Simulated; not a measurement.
# Kick test of a cell of Al4FeCo3

The structure comes from a generated guess, relaxed at this level; another structure or a mixture of phases may lie lower.

The calculation used an electronic-structure code, DFT PBE, scalar-relativistic, plane waves, PAW. Settings: cutoff 420 eV, Γ-centred mesh 10×10×8 on the computed 8-atom cell, Gaussian smearing of 0.10 eV; no spin polarisation.

The cell below (8 atoms, space group P4/mmm (No. 123)) is relaxed within its symmetry.

```
Al Fe Co
1.0
     4.03613    0.00000    0.00000
     0.00000    4.03613    0.00000
     0.00000    0.00000    5.71132
Al Fe Co
4 1 3
Direct
  0.00000 0.50000 0.75281
  0.00000 0.50000 0.24719
  0.50000 0.00000 0.75281
  0.50000 0.00000 0.24719
  0.50000 0.50000 0.00000
  0.00000 0.00000 0.00000
  0.00000 0.00000 0.50000
  0.50000 0.50000 0.50000
```

For the test it was strained at random (σ = 1.5 % a component), the atoms were moved at random (σ = 0.10 Å), and all was relaxed again on a coarse 6×6×4 mesh (in the run’s order of axes) with 0.20 eV smearing, with no symmetry imposed.

Trial moments died out on the coarse mesh, so the last step has no spin; another magnetic start might hold.

Question: Does it come back?

Answer: It returns, within 1 meV/atom of the unmoved cell on that mesh and with the same symmetry when read at 0.1 Å. So it is stable against the distortions that fit this cell and that this random move excites. Modes that don't fit the cell aren't tested.

Wall-clock times with 8 atoms in the input, where recorded: PBE single point (2 runs), 8.4 to 54 s each; PBE cell relaxation (2 runs), 1.7 to 3.7 min each. They ran on one thread of Intel Xeon Platinum 8259CL (Skylake/Cascade Lake). The times give a sense of scale, and aren't a controlled comparison. The hosts were shared with other jobs. The program was a development build.
